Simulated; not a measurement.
Structure types of InP were relaxed at one common pressure (all-electron LAPW under PBE, scalar-relativistic, no spin polarisation, zero temperature). They take these volumes:

```csv
type,space group,V (Å³/atom)
rocksalt,Fm-3m,14.88
CsCl,Pm-3m,14.00
zincblende,F-43m,17.58
wurtzite,P6_3mc,17.41
NiAs,P6_3/mmc,14.98
```

Task: At about which pressure, and is the densest type also the lowest in enthalpy?

Result: 61 GPa. The densest is CsCl, and it is 6 meV/atom above rocksalt: its gain in pV doesn't pay for its higher energy here.

Time and hardware: 5 timed runs behind this (inputs of 2 to 4 atoms) took 33 s to 2.2 min of wall time each (median 61 s), on one thread of Arm Neoverse V1. The hosts were shared, and the program was a development build.
